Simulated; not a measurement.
Level of theory: DFT PBE, scalar-relativistic, plane waves, PAW. Settings: cutoff 420 eV, Γ-centred meshes spaced at most about 0.3 Å⁻¹ (2π included), Gaussian smearing. No spin polarisation.

Temperature and zero-point effects are left out.

Two forms of ZnCdTeS4 were relaxed alike.

A.

```xyz
7
Lattice="-2.8512 2.8512 5.6165 2.8512 -2.8512 5.6165 2.8512 2.8512 -5.6165" Properties=species:S:1:pos:R:3 pbc="T T T"
Zn    0.0000    2.8512    2.8083
Cd    2.8512    0.0000    2.8083
Te    0.0000    0.0000    5.6165
S     1.4560    1.6320    4.2252
S     1.3952    1.2192   -1.3914
S     1.6320   -1.4560    7.0079
S     1.2192    4.3071    1.3914
```

B.

```xyz
7
Lattice="-2.9044 2.9044 5.5454 2.9044 -2.9044 5.5454 2.9044 2.9044 -5.5454" Properties=species:S:1:pos:R:3 pbc="T T T"
Zn    2.9044    0.0000    2.7727
Cd    0.0000    0.0000    0.0000
Te    0.0000    0.0000    5.5454
S     1.4771    1.4409    3.9829
S    -1.4409    1.4771    7.1078
S     1.4273    1.4635   -1.5625
S     4.3453    1.4273    1.5625
```

Question: Which placement of the atoms is lower in energy, and by how much?

Answer: They are level within the accuracy (2 meV/atom apart, with B the lower in these runs). The two share one framework of sites and differ in which element sits where. A has space group I-4 (No. 82), 26.1 Å³/atom and a gap of 0.89 eV on its mesh; B has space group I-4 (No. 82), 26.7 Å³/atom and a gap of 0.98 eV. Counting S atoms around Cd, Te and Zn (those within 1.25 times the shortest such distance or 1.15 times the sum of covalent radii, 1.27 where that leaves under three), A and B both have Zn 4, Cd 4, Te 4. In A, Zn is surrounded by 4 S at 2.37 Å; Cd is surrounded by 4 S at 2.57 Å; around Te lie 4 S at 2.59 Å; S is surrounded by 1 Zn at 2.37 Å, 1 Cd at 2.57 Å and 1 Te at 2.59 Å. In B, Zn has 4 S at 2.36 Å; around Cd lie 4 S at 2.57 Å; around Te lie 4 S at 2.59 Å; S is surrounded by 1 Zn at 2.36 Å, 1 Cd at 2.57 Å and 1 Te at 2.59 Å. Both come from invented guesses. The lowest form computed isn't among them: it has space group Imma (No. 74), 23.1 Å³/atom and lies 73 meV/atom below the best shown.

Spin–orbit coupling, which can matter for Te, is left out. Kohn–Sham gaps at this level usually fall short of measured ones. The missing spin–orbit coupling can work the other way here.
